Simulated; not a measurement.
**Cr wire along [111], 6 atoms a period: bands by functional and under strain**

Aim: is the Cr wire along [111], 6 atoms a period a metal or a semiconductor?

Calculated with an electronic-structure code; DFT PBE, plane waves, PAW; relaxation of a wire's period, in the first sound run; inputs show where later runs differ.

**1. Starting point**

The cell holds 6 atoms: 6 Cr. Cell: a = 10.831 Å, b = 11.454 Å, c = 2.468 Å, α = 90.0°, β = 90.0°, γ = 90.0°. Vacuum lies along a and b. The structure's axis is c.

**2. The relaxed wire**

Band widths follow the bond lengths, so the wire is relaxed first. The atoms and the third cell vector are free; the box across stays fixed as vacuum. Moments are seeded so that a magnetic state can form if it lies lower. A Fermi-Dirac smearing is set since the result may be a metal. The pressure printed is a third of the stress's trace over the whole box, vacuum included; only the stress along the axis is relaxed.

Contents of input.yaml:

```yaml
crystal:
  lattice:
    - [10.831, 0.0, 0.0]
    - [0.0, 11.454, 0.0]
    - [0.0, 0.0, 2.4681724008]
  atoms:
    - { symbol: Cr, position: [0.313913766, 0.500001332, 0.0], spin: 4.0 }
    - { symbol: Cr, position: [0.313913766, 0.703163132, 0.333333333], spin: 4.0 }
    - { symbol: Cr, position: [0.499977318, 0.398420432, 0.333333333], spin: 4.0 }
    - { symbol: Cr, position: [0.313913766, 0.296839532, 0.666666667], spin: 4.0 }
    - { symbol: Cr, position: [0.499977318, 0.601582232, 0.666666667], spin: 4.0 }
    - { symbol: Cr, position: [0.686040869, 0.500001332, 0.0], spin: 4.0 }
magnetization:
  spin_polarized: true
kpoints:
  mp_grid: { grid: [1, 1, 33] }
scf:
  occupations: { method: fermi_dirac, width: 0.05 }
hamiltonian:
  xc: pbe
relax:
  cell: { fix: [a, b, alpha, beta, gamma] }
  max_steps: 60
```

Run with:

```console
$ dft run input.yaml --threads 8 --pin off --max-ram 16384MiB --backend cpu --events-out ev --progress --plain --runs-dir out
```

Numbers of over 12 decimals in the logs are rounded to 6 here.

The log of the run:

```text
Engine: dft, x86_64-unknown-linux-gnu
Pseudopotentials: kind: paw
Pseudopotential: Cr, paw, valence charge 14, recommended cutoff 420 eV (normal), Cr.paw
Functional definition: PBE
  parameter kappa = 0.804
  parameter beta = 0.066725
  exchange = pbe_x(kappa = kappa, mu = beta*pi^2/3)
  correlation = pbe_c(beta = beta)
Crystal: 6 atoms, lattice volume = 306.197 Å³
Basis set: ecut = 420 eV, 5967 PW (Γ), exchange–correlation on 150×160×36 points (8 copies of the dense FFT grid, shifted against one another)
Bands: 65, of which v1, the nominal top of the filled ones, is band 42 counted from 1 (41 counted from 0)
Symmetry: 2 space group operations
Space group: P2 (ITA 3), of the structure as read, at distance tolerance 6.7e-5 Å
Magnetic group: BNS 3.1 (UNI 8), of the structure as read, at distance tolerance 6.7e-5 Å
k-points: 17 of 33
Non-local potential: Cr, projectors of the file, l = 0: 3, l = 1: 2, l = 2: 3, l = 3: 1
PAW form: soft (Blöchl's): semilocal exchange-correlation on the pseudo side does not see the compensation charge
PAW one-centre angular grid: Cr, 590 points (default); XC on 64 Gauss nodes
Initial density: superposition of atomic densities (neutral atoms: chi_scale 0, normalization atom)
Starting moments: Σ|m| = 24 μB on 6 of 6 sites
Initial wavefunctions: pseudopotential atomic-orbital guess
Functional: x = pbe(κ = 0.804, μ = 0.219515), c = pbe(β = 0.066725)
SCF iter   1: F=—  HF=-20254.358464 eV  |F-HF|=—  |Δ(HF+E_count)|=         —  Δρ=5.38e-2 (↑5.38e-2 ↓3.13e-2)  dr2=2.51e1  dr2_m=3.11e0  M=18.995 μB ∫|m|=18.997 μB  β_m=0.30  ethr=3.10e-3  ⟨swp⟩=9.5  Hψ=10308  notcnv=0  defer=11
Mixer restart at iter 1: flushing history
preconditioner: auto → LDOS  [metal: Δε(μ)=0.004 eV  Ē_g=5.567 eV  σ=0.050 eV  W_gap=0.02  n_scr=46 (ndim 8)  ℏωp=12.7 eV  f_vac=0.570  D(μ)=14.72/eV (n_scr^D=126)]
spin=Collinear: LDOS preconditioning applied to the charge; magnetization (m = ρ↑ − ρ↓) channel mixes plain (no charge-response kernel on spin).
SCF iter   2: F=—  HF=-20250.237712 eV  |F-HF|=—  |Δ(HF+E_count)|=    4.12e0  Δρ=2.49e-2 (↑2.49e-2 ↓2.25e-2)  dr2=4.24e0  dr2_m=1.19e0  M=19.286 μB ∫|m|=19.288 μB  β_m=0.40  ethr=3.10e-3  ⟨swp⟩=2.6  Hψ=5116  notcnv=0  defer=182
SCF iter   3: F=—  HF=-20250.629351 eV  |F-HF|=—  |Δ(HF+E_count)|=   3.92e-1  Δρ=1.89e-2 (↑1.89e-2 ↓1.70e-2)  dr2=2.63e-1  dr2_m=8.47e-1  M=18.221 μB ∫|m|=18.222 μB  β_m=0.70  ethr=3.10e-3  ⟨swp⟩=2.2  Hψ=3683  notcnv=0  defer=173
SCF iter   4: F=—  HF=-20260.047950 eV  |F-HF|=—  |Δ(HF+E_count)|=         —  Δρ=9.66e-2 (↑9.66e-2 ↓7.96e-2)  dr2=1.36e0  dr2_m=2.15e1  M=6.900 μB ∫|m|=8.347 μB  β_m=1.00  ethr=3.13e-4  ⟨swp⟩=3.1  Hψ=3920  notcnv=0  defer=172  κ⁻¹=1.0e-2(r=2)
SCF iter   5: F=—  HF=-20257.736835 eV  |F-HF|=—  |Δ(HF+E_count)|=    2.31e0  Δρ=4.70e-2 (↑4.70e-2 ↓1.40e-2)  dr2=7.16e0  dr2_m=1.71e0  M=6.276 μB ∫|m|=9.232 μB  β_m=0.70  ethr=5.95e-5  ⟨swp⟩=4.2  Hψ=6551  notcnv=0  defer=172
SCF iter   6: F=—  HF=-20255.856635 eV  |F-HF|=—  |Δ(HF+E_count)|=    1.88e0  Δρ=2.98e-2 (↑2.98e-2 ↓2.67e-2)  dr2=2.03e-1  dr2_m=2.19e0  M=5.652 μB ∫|m|=10.224 μB  β_m=0.59  ethr=5.95e-5  ⟨swp⟩=3.7  Hψ=6429  notcnv=0  defer=221
SCF iter   7: F=—  HF=-20255.778575 eV  |F-HF|=—  |Δ(HF+E_count)|=   7.81e-2  Δρ=1.98e-2 (↑1.98e-2 ↓1.83e-2)  dr2=5.91e-2  dr2_m=1.01e0  M=5.325 μB ∫|m|=11.193 μB  β_m=0.49  ethr=5.95e-5  ⟨swp⟩=2.1  Hψ=4476  notcnv=0  defer=221
SCF iter   8: F=—  HF=-20255.740288 eV  |F-HF|=—  |Δ(HF+E_count)|=   3.83e-2  Δρ=7.59e-3 (↑7.34e-3 ↓7.59e-3)  dr2=3.51e-2  dr2_m=1.46e-1  M=4.680 μB ∫|m|=12.068 μB  β_m=0.78  ethr=5.95e-5  ⟨swp⟩=2.1  Hψ=3948  notcnv=0  defer=221
SCF iter   9: F=—  HF=-20255.751938 eV  |F-HF|=—  |Δ(HF+E_count)|=   1.17e-2  Δρ=4.76e-3 (↑4.76e-3 ↓2.64e-3)  dr2=2.10e-2  dr2_m=3.52e-2  M=4.405 μB ∫|m|=13.091 μB  β_m=0.89  ethr=4.18e-5  ⟨swp⟩=2.1  Hψ=4345  notcnv=0  defer=226
SCF iter  10: F=—  HF=-20255.747457 eV  |F-HF|=—  |Δ(HF+E_count)|=   4.48e-3  Δρ=2.48e-3 (↑2.48e-3 ↓1.20e-3)  dr2=1.09e-2  dr2_m=7.89e-3  M=4.481 μB ∫|m|=13.058 μB  β_m=0.82  ethr=2.51e-5  ⟨swp⟩=2.0  Hψ=3598  notcnv=0  defer=232
SCF iter  11: F=—  HF=-20255.743853 eV  |F-HF|=—  |Δ(HF+E_count)|=   3.60e-3  Δρ=5.98e-4 (↑5.98e-4 ↓3.44e-4)  dr2=1.30e-3  dr2_m=3.65e-4  M=4.468 μB ∫|m|=13.072 μB  β_m=0.71  ethr=1.30e-5  ⟨swp⟩=2.1  Hψ=3638  notcnv=0  defer=232
SCF iter  12: F=—  HF=-20255.743488 eV  |F-HF|=—  |Δ(HF+E_count)|=   3.66e-4  Δρ=1.74e-4 (↑1.74e-4 ↓1.35e-4)  dr2=1.48e-4  dr2_m=4.14e-5  M=4.465 μB ∫|m|=13.072 μB  β_m=0.78  ethr=1.54e-6  ⟨swp⟩=2.2  Hψ=3510  notcnv=0  defer=232
SCF iter  13: F=—  HF=-20255.743497 eV  |F-HF|=—  |Δ(HF+E_count)|=   8.95e-6  Δρ=9.98e-5 (↑9.98e-5 ↓7.79e-5)  dr2=1.45e-5  dr2_m=1.94e-5  M=4.465 μB ∫|m|=13.089 μB  β_m=0.89  ethr=1.76e-7  ⟨swp⟩=3.0  Hψ=4091  notcnv=0  defer=232
SCF iter  14: F=—  HF=-20255.743554 eV  |F-HF|=—  |Δ(HF+E_count)|=   5.71e-5  Δρ=3.94e-5 (↑3.94e-5 ↓2.11e-5)  dr2=4.29e-6  dr2_m=1.90e-6  M=4.465 μB ∫|m|=13.099 μB  β_m=0.84  ethr=1.73e-8  ⟨swp⟩=2.7  Hψ=3639  notcnv=0  defer=232
SCF iter  15: F=—  HF=-20255.743554 eV  |F-HF|=—  |Δ(HF+E_count)|=   4.22e-7  Δρ=1.10e-5 (↑8.36e-6 ↓1.10e-5)  dr2=1.53e-6  dr2_m=1.29e-7  M=4.465 μB ∫|m|=13.100 μB  β_m=0.75  ethr=5.11e-9  ⟨swp⟩=2.9  Hψ=4115  notcnv=0  defer=232
SCF iter  16: F=—  HF=-20255.743554 eV  |F-HF|=—  |Δ(HF+E_count)|=   5.27e-8  Δρ=7.00e-6 (↑5.31e-6 ↓7.00e-6)  dr2=1.06e-7  dr2_m=8.26e-8  M=4.466 μB ∫|m|=13.101 μB  β_m=0.79  ethr=1.82e-9  ⟨swp⟩=2.0  Hψ=2854  notcnv=0  defer=232
SCF iter  17: F=—  HF=-20255.743554 eV  |F-HF|=—  |Δ(HF+E_count)|=  5.20e-10  Δρ=1.69e-6 (↑1.25e-6 ↓1.69e-6)  dr2=1.76e-8  dr2_m=4.41e-9  M=4.466 μB ∫|m|=13.102 μB  β_m=0.81  ethr=1.26e-10  ⟨swp⟩=3.1  Hψ=3761  notcnv=0  defer=232
SCF iter  18: F=-20255.743554 eV  HF=-20255.743554 eV  |F-HF|=1.95e-9  |Δ(HF+E_count)|=   2.91e-9  Δρ=5.22e-7 (↑5.16e-7 ↓5.22e-7)  dr2=2.90e-9  dr2_m=3.15e-10  M=4.466 μB ∫|m|=13.102 μB  ethr=2.09e-11  ⟨swp⟩=2.3  Hψ=6000  notcnv=0
SCF 1 converged in 18 iterations: F = -20255.743554 eV  dr2 = 2.90e-9
  greatest PAW one-centre occupation: 1.000 electrons in one spin orbital (limit 2), on the Cr atom at site 0 (counted from 0), in its partial waves of l = 0
relax step   1: F+E_penalty+E_count = -20255.74355398 eV  Δ(F+E_penalty+E_count) = +0.000e0 eV  max|allowed force component| = 1.241e0 eV/Å  Δτ_max = 0.0000 Å  P = -2.528 GPa  Ω = 306.197 Å³  fix = [a, b, alpha, beta, gamma]  reactions: a -2.886, b -2.840 GPa; alpha +0.001 GPa/rad  (18 SCF iters, dr2 threshold 1.00e-7 eV, accepted)
Crystal: 6 atoms, lattice volume = 304.138 Å³
[...]
spin=Collinear: LDOS preconditioning applied to the charge; magnetization (m = ρ↑ − ρ↓) channel mixes plain (no charge-response kernel on spin).
SCF iter   2: F=—  HF=-20256.208167 eV  |F-HF|=—  |Δ(HF+E_count)|=   6.76e-3  Δρ=4.82e-5 (↑4.82e-5 ↓4.11e-5)  dr2=1.72e-5  dr2_m=5.40e-7  M=4.916 μB ∫|m|=11.155 μB  β_m=0.40  ethr=8.25e-8  ⟨swp⟩=3.6  Hψ=4447  notcnv=0
SCF iter   3: F=—  HF=-20256.208512 eV  |F-HF|=—  |Δ(HF+E_count)|=   3.45e-4  Δρ=4.05e-5 (↑4.05e-5 ↓3.56e-5)  dr2=4.43e-6  dr2_m=2.03e-7  M=4.916 μB ∫|m|=11.155 μB  β_m=0.68  ethr=2.05e-8  ⟨swp⟩=2.4  Hψ=2733  notcnv=0
SCF iter   4: F=—  HF=-20256.210015 eV  |F-HF|=—  |Δ(HF+E_count)|=   1.50e-3  Δρ=1.37e-5 (↑1.37e-5 ↓1.31e-5)  dr2=2.76e-6  dr2_m=5.04e-8  M=4.916 μB ∫|m|=11.155 μB  β_m=0.81  ethr=5.27e-9  ⟨swp⟩=4.2  Hψ=4459  notcnv=0  defer=5
SCF iter   5: F=—  HF=-20256.210334 eV  |F-HF|=—  |Δ(HF+E_count)|=   3.19e-4  Δρ=4.77e-6 (↑3.53e-6 ↓4.77e-6)  dr2=2.02e-7  dr2_m=1.23e-8  M=4.916 μB ∫|m|=11.156 μB  β_m=0.77  ethr=3.29e-9  ⟨swp⟩=3.4  Hψ=4157  notcnv=0  defer=5
SCF iter   6: F=—  HF=-20256.210347 eV  |F-HF|=—  |Δ(HF+E_count)|=   1.23e-5  Δρ=1.34e-6 (↑1.34e-6 ↓1.32e-6)  dr2=2.54e-8  dr2_m=1.39e-9  M=4.916 μB ∫|m|=11.156 μB  β_m=0.74  ethr=2.40e-10  ⟨swp⟩=3.3  Hψ=3474  notcnv=0  defer=5
SCF iter   7: F=—  HF=-20256.210347 eV  |F-HF|=—  |Δ(HF+E_count)|=   1.99e-8  Δρ=1.34e-6 (↑1.34e-6 ↓1.26e-6)  dr2=6.54e-9  dr2_m=4.18e-9  M=4.916 μB ∫|m|=11.156 μB  β_m=0.81  ethr=3.03e-11  ⟨swp⟩=2.9  Hψ=3741  notcnv=0  defer=5
SCF iter   8: F=—  HF=-20256.210347 eV  |F-HF|=—  |Δ(HF+E_count)|=   8.29e-9  Δρ=5.24e-7 (↑4.48e-7 ↓5.24e-7)  dr2=5.22e-10  dr2_m=6.18e-10  M=4.916 μB ∫|m|=11.156 μB  β_m=0.91  ethr=7.78e-12  ⟨swp⟩=3.4  Hψ=3750  notcnv=0  defer=5
SCF iter   9: F=—  HF=-20256.210372 eV  |F-HF|=—  |Δ(HF+E_count)|=   2.54e-5  Δρ=8.67e-7 (↑8.67e-7 ↓6.41e-7)  dr2=1.94e-8  dr2_m=1.07e-9  M=4.917 μB ∫|m|=11.156 μB  β_m=0.91  ethr=1.00e-12  ⟨swp⟩=5.9  Hψ=6274  notcnv=0  defer=5
SCF iter  10: F=—  HF=-20256.210372 eV  |F-HF|=—  |Δ(HF+E_count)|=   5.10e-9  Δρ=7.38e-7 (↑7.38e-7 ↓5.73e-7)  dr2=1.49e-8  dr2_m=7.91e-10  M=4.917 μB ∫|m|=11.156 μB  β_m=0.95  ethr=1.00e-12  ⟨swp⟩=2.6  Hψ=2918  notcnv=0  defer=5
SCF iter  11: F=—  HF=-20256.210372 eV  |F-HF|=—  |Δ(HF+E_count)|=   3.24e-8  Δρ=6.22e-7 (↑6.22e-7 ↓3.91e-7)  dr2=4.88e-9  dr2_m=5.38e-10  M=4.917 μB ∫|m|=11.156 μB  β_m=0.90  ethr=1.00e-12  ⟨swp⟩=3.4  Hψ=3443  notcnv=0  defer=5
SCF iter  12: F=—  HF=-20256.210372 eV  |F-HF|=—  |Δ(HF+E_count)|=   5.37e-9  Δρ=3.80e-7 (↑3.80e-7 ↓2.46e-7)  dr2=2.21e-9  dr2_m=1.56e-10  M=4.917 μB ∫|m|=11.156 μB  β_m=0.82  ethr=1.00e-12  ⟨swp⟩=4.0  Hψ=4556  notcnv=0  defer=5
SCF iter  13: F=—  HF=-20256.210372 eV  |F-HF|=—  |Δ(HF+E_count)|=   7.95e-9  Δρ=1.45e-7 (↑1.45e-7 ↓9.52e-8)  dr2=2.18e-10  dr2_m=2.25e-11  M=4.917 μB ∫|m|=11.156 μB  β_m=0.77  ethr=1.00e-12  ⟨swp⟩=3.1  Hψ=3265  notcnv=0  defer=5
SCF iter  14: F=—  HF=-20256.210372 eV  |F-HF|=—  |Δ(HF+E_count)|=   1.43e-9  Δρ=1.15e-7 (↑1.15e-7 ↓8.91e-8)  dr2=3.15e-11  dr2_m=2.79e-11  M=4.917 μB ∫|m|=11.156 μB  β_m=0.89  ethr=1.00e-12  ⟨swp⟩=2.6  Hψ=2942  notcnv=0  defer=5
SCF iter  15: F=—  HF=-20256.210372 eV  |F-HF|=—  |Δ(HF+E_count)|=  5.82e-11  Δρ=3.38e-8 (↑3.38e-8 ↓2.89e-8)  dr2=1.47e-11  dr2_m=1.08e-12  M=4.917 μB ∫|m|=11.156 μB  β_m=0.83  ethr=1.00e-12  ⟨swp⟩=1.9  Hψ=2452  notcnv=0  defer=5
SCF iter  16: F=-20256.210372 eV  HF=-20256.210372 eV  |F-HF|=7.28e-12  |Δ(HF+E_count)|=  2.55e-11  Δρ=3.30e-8 (↑3.30e-8 ↓1.87e-8)  dr2=2.07e-11  dr2_m=4.03e-13  M=4.917 μB ∫|m|=11.156 μB  ethr=1.00e-12  ⟨swp⟩=3.0  Hψ=6434  notcnv=0
the starting moments were not kept: 3 of 6 ended reversed and 3 kept their direction, counting a site from 0.1 μB. The largest reversed, site 2 (counted from 0, in the order of the report's site_moments_mub), started with +4.0 μB and closes at -8.5e-1 μB in its sphere.
SCF 16 converged in 16 iterations: F = -20256.210372 eV  dr2 = 2.07e-11
relax step  16: F+E_penalty+E_count = -20256.21037210 eV  Δ(F+E_penalty+E_count) = -1.379e-3 eV  max|allowed force component| = 2.613e-3 eV/Å  Δτ_max = 0.0000 Å  P = -0.025 GPa  Ω = 315.095 Å³  fix = [a, b, alpha, beta, gamma]  reactions: a -0.071, b -0.024 GPa; alpha +0.010 GPa/rad  stress off target by 1.88e-2 GPa on what of the cell is left free  SCF on the basis re-selected at this cell (its energy is not comparable with the rows above)  (16 SCF iters)
basis re-selected at this cell: Δ(F+E_penalty+E_count) = -1.379e-3 eV, ΔP = +0.013 GPa vs the last step (what re-selecting the basis moved, of the pressure what is left beyond the Pulay correction that the steps carried, after the strain that the cell walked since its last selection, with what the two solves' SCF thresholds leave and, on support functions, any second-order correction that the steps lacked; it is no m [...]
an SCF from ferrimagnetic starting moments (-4.00, 4.00, 4.00, 4.00, -4.00, 4.00 Bohr magnetons, atom by atom) was not made, so that it is not known whether that order lies lower: the deck asks for what bars it, or types moments that do (magnetization.spin_polarized, in the input reference, names some of the keys), or the run goes by scf.lower_state_search: light, the default, which as a rule tries one only behind a  [...]
SCF converged after 16 iterations
Magnetization: 4.9166 μB (44.4583 up, 39.5417 down)
Absolute magnetization: 11.1562 μB (∫|ρ↑−ρ↓|, with the PAW one-centre terms)
Spin contamination: 1.9045 ħ² per cell (⟨S²⟩ above its minimum at these occupations)
Per-site moments (μB) at R_I (Å): [(-0.846417, 0.937922), (2.097066, 0.937922), (-0.846623, 0.937056), (2.097066, 0.937922), (-0.846623, 0.937056), (2.074935, 0.937056)]
Free energy (F): -20256.210372 eV
Harris-Foulkes:  -20256.210372 eV  (|F-HF|=7.28e-12)
Internal energy: -20256.157808 eV  (E = F + TS)
E sigma→0 (E₀):  -20256.184090 eV
Entropy (-TS):   -0.052564 eV (-8.761 meV/atom)
Fermi energy:    1.283245 eV
--- Per-component energies (eV) ---
  E_band       = -2359.881712
  E_kinetic    = 2057.315921
  E_local      = -41282.453079  (includes V_loc(G=0)·N_el)
  E_nonlocal   = 494.962152
  E_hartree    = 19445.511414
  E_xc         = -828.900962
  E_vxc        = -1056.396744  (∫ρ·V_xc dr)
  E_paw        = -7186.671369  (= ΣΔE_a)
  E_vpaw       = -1464.335006  (= ΣTr[D̂ρ^β])
  E_aug_tail   = 0.002238  (compensation charges beyond the density's cutoff)
  E_ewald      = 7044.075876
  E_smearing   = -0.052564  (= −TS)
  E_closure    = 0.000000  (closes the sum)
  Σ components = -20256.210372   (vs F -20256.210372, Δ=0.00e0)
--- Forces (eV/Å), atoms counted from 1 ---
  atom   1  Cr     0.00261354     0.00000000     0.00000000
  atom   2  Cr     0.00004212     0.00016014     0.00018614
  atom   3  Cr    -0.00148844     0.00239433     0.00061735
  atom   4  Cr     0.00004212    -0.00016014    -0.00018614
  atom   5  Cr    -0.00148844    -0.00239433    -0.00061735
  atom   6  Cr     0.00028349     0.00000000     0.00000000
  max |Σ_I F_I| component: 4.38e-6 eV/Å
--- Stress (GPa, compression-positive) ---
       -0.071041       0.000000       0.000000
        0.000000      -0.023823      -0.010341
        0.000000      -0.010341       0.018790
  P = ⅓ Tr σ = -0.0254 GPa (-0.254 kbar)
--- Relaxed structure (15 steps of the walk, 13 accepted, 1 SCFs on fresh bases) ---
  F+E_penalty+E_count = -20256.21037210 eV   max|allowed force component| = 2.613e-3 eV/Å   (the final SCF, on the basis selected at the relaxed cell)
  cell:  # Å, volume = 315.0949 Å³
    - [10.831, 0.0, 0.0]
    - [0.0, 11.454, 0]
    - [0.0, 0, 2.539894]
  atoms:
    - { symbol: Cr, position: [0.317174, 0.500001332, 0] }
    - { symbol: Cr, position: [0.325200, 0.684049, 0.333703] }
    - { symbol: Cr, position: [0.498628, 0.401151, 0.332330] }
    - { symbol: Cr, position: [0.325200, 0.315954, 0.666297] }
    - { symbol: Cr, position: [0.498628, 0.598852, 0.667670] }
    - { symbol: Cr, position: [0.662908, 0.500001332, 0] }
```

Elapsed: 2 min, on 8 threads of Intel Xeon 6975P-C (Granite Rapids), shared host; peak memory 1.4 GiB.

The steps of the relaxation:

| step | energy less that of the first step (eV) | largest force component (eV/Å) | pressure (GPa) | volume (Å³) |
| --- | --- | --- | --- | --- |
| 1 | 0.0000 | 1.2411 | -2.53 | 306.20 |
| 2 | -0.3595 | 0.6676 | -1.40 | 304.14 |
| 3 | -0.4259 | 0.4465 | 0.91 | 300.66 |
| 4 | -0.4596 | 0.0361 | -0.07 | 302.29 |
| 5 | -0.4597 | 0.0060 | -0.04 | 302.35 |
| 6 | -0.4597 | 0.0032 | -0.03 | 302.47 |
| 7 | -0.4598 | 0.0166 | 0.00 | 303.19 |
| 8 | -0.4603 | 0.0138 | 0.01 | 304.81 |
| 9 | -0.4610 | 0.0123 | 0.01 | 306.64 |
| 10 | -0.4437 | 0.2096 | 0.00 | 321.62 |
| 11 | -0.4631 | 0.0337 | 0.01 | 310.73 |
| 12 | -0.4648 | 0.0227 | -0.04 | 313.16 |
| 13 | -0.4586 | 0.0828 | -0.12 | 318.96 |
| 14 | -0.4654 | 0.0110 | -0.01 | 315.23 |
| 15 | -0.4654 | 0.0025 | -0.04 | 315.09 |
| 16* | -0.4668 | 0.0026 | -0.03 | 315.09 |

Relaxation steps marked * repeat the geometry before them on a plane-wave basis chosen anew for their cell, so energy and pressure can jump there. Relaxation steps 10, 13 were tried and not accepted.

The run keeps the 2 symmetry operations that it works with, so distortions that break them were not tested.

| cell as run | before | after | change |
| --- | --- | --- | --- |
| c (Å) | 2.468 | 2.540 | +2.9 % |

The atoms that moved most (Å, along periodic axes as changes of fractional coordinates times the final cell, across vacuum about the mean position):

```csv
atom,dx,dy,dz,length
Cr4,0.122,0.219,-0.001,0.251
Cr2,0.122,-0.219,0.001,0.251
Cr6,-0.251,0.000,0.000,0.251
Cr1,0.035,0.000,0.000,0.035
Cr5,-0.015,-0.031,0.003,0.035
Cr3,-0.015,0.031,-0.003,0.035
```

This step gave:

* energy at zero smearing: -20256.1841 eV
* total moment: 4.917 μB
* absolute moment: 11.16 μB
* cell length along the wire: 2.540 Å

Site moment by atom:

| atom | site moment (μB) |
| --- | --- |
| Cr1 | -0.85 |
| Cr2 | 2.10 |
| Cr3 | -0.85 |
| Cr4 | 2.10 |
| Cr5 | -0.85 |
| Cr6 | 2.07 |

The cell's length comes to 2.540 Å with an absolute moment of 11.16 μB a cell.

(Continued in part 2 of 3.)

[Logs are printed without paths, hosts, clocks, repeated set-up lines and the standing remarks that a program may print on its own settings, such as how far it seeks lower states.]

[Hosts, paths, dates, database ids (printed as entryN), source tags and the programs' standing remarks are cut or masked in the printed files.]
